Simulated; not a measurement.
Trial structure of AlGa₂Sb₃, not yet relaxed:

```xyz
12
Lattice="4.0551 0.0000 0.0000 -2.0275 3.5118 0.0000 0.0000 0.0000 20.0842" Properties=species:S:1:pos:R:3 pbc="T T T"
Al    2.0275    1.1706   16.7414
Al    0.0000    2.3412    6.6993
Ga    2.0275    1.1706    3.3519
Ga    2.0275    1.1706   10.0467
Ga    0.0000    2.3412    0.0046
Ga    0.0000    2.3412   13.3940
Sb    2.0275    1.1706    5.8526
Sb    2.0275    1.1706   12.5474
Sb    2.0275    1.1706   19.2421
Sb    0.0000    2.3412    2.5053
Sb    0.0000    2.3412    9.2000
Sb    0.0000    2.3412   15.8947
```

Level of theory: DFT PBE, scalar-relativistic, plane waves, PAW. Settings: cutoff 420 eV, Γ-centred mesh 6×6×1 on the computed 12-atom cell, Gaussian smearing of 0.10 eV; no spin polarisation.

Energies over the elements count from the elements' standard structures at the same level, with no fitted energy shifts.

**Question.** Estimate its pressure, forces and energy as it stands.

**Answer.** The pressure is 18.2 GPa (the mean over three directions, positive in compression), the largest force is 0.14 eV/Å, and the energy is +0.14 eV/atom against the elements. The shortest distance is 2.49 Å.

**Question.** How much does it gain on relaxing, and where does it end?

**Answer.** Relaxing gains about 0.29 eV/atom (the start's value is from the coarse mesh, so the gain is rough) in 10 ionic steps and ends at −0.16 eV/atom on the finer mesh. The symmetry stays P6_3mc (No. 186). The volume per atom grows by 26.0 %, from 23.8 to 30.0 Å³. The shortest distance goes from 2.49 Å (Al–Sb and Ga–Sb) to 2.69 Å (Al–Sb and Ga–Sb). Conventional cell: a = 4.383 Å, c = 21.665 Å. Around Al lie 4 Sb at 2.69–2.71 Å; Ga on its first site is surrounded by 4 Sb at 2.69–2.70 Å; around Sb on its first site lie 3 Al at 2.69 Å and 1 Ga at 2.70 Å; 3 more sites not described.

The last run used a 12×12×2 mesh (in the run's order of axes) for its 12-atom cell and Gaussian smearing of 0.10 eV. Spin–orbit coupling, which can matter for Sb, is left out. The relaxation can't lower the symmetry of the start. Symmetry constrained the relaxation, so the result can be a saddle point.

Wall-clock times with 12 atoms in the input, where recorded: PBE single point, 23 s; PBE cell relaxation (2 runs), 2.7 to 10 min each. They ran on one thread of Intel Xeon at 2.7 GHz. Launch command: `dft run input.yaml --threads 1 --pin off --max-ram 2560MiB --backend cpu --events-out ev --progress --plain --runs-dir out`. The times give a sense of scale, and aren't a controlled comparison. The hosts were shared, and the program was a development build.
